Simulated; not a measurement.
# What DFT gives for LaPd$_{3}$

```
CELL_PARAMETERS angstrom
4.13730 0.00000 0.00000
0.00000 4.13730 0.00000
0.00000 0.00000 4.13730
ATOMIC_POSITIONS crystal
La 0.00000 0.00000 0.00000
Pd 0.00000 0.50000 0.50000
Pd 0.50000 0.00000 0.50000
Pd 0.50000 0.50000 0.00000
```

The numbers come from plane-wave PAW DFT: PBE, spin-orbit coupling, 420 eV, 8×8×8 Γ-centred k points, fermi-dirac occupations (width 0.1467 eV). Nothing was relaxed.

The state carries no moments; the state need not be the lowest.

Problem. What does the stress say?

Solution. The pressure is 8.6 GPa (compression positive), so with the atoms held at these fractions the cell would first expand.

Problem. What happens at the Fermi level?

Solution. It is a metal, with about 0.64 states/eV a cell as the mean within 0.25 eV of the Fermi level, mostly La d (37 %), La s (34 %) and Pd d (17 %).

Problem. Are the atoms at rest?

Solution. The forces vanish by the symmetry of the sites.

Problem. Which element gives electrons and which takes them?

Solution. Bader charges in e: La +1.37, Pd -0.46. In the mean La gives up most and Pd takes most.

Origin: a known structure type with other elements, at an estimated volume, so it need not be a known compound. Caveats: started without moments under time reversal, so no moment could form; f levels without a U or exact exchange are poorly placed.

Cost: the run behind this (4 atoms in its input) needed 1.9 min of wall time on 2 threads (processor not recorded). The program was a development build.
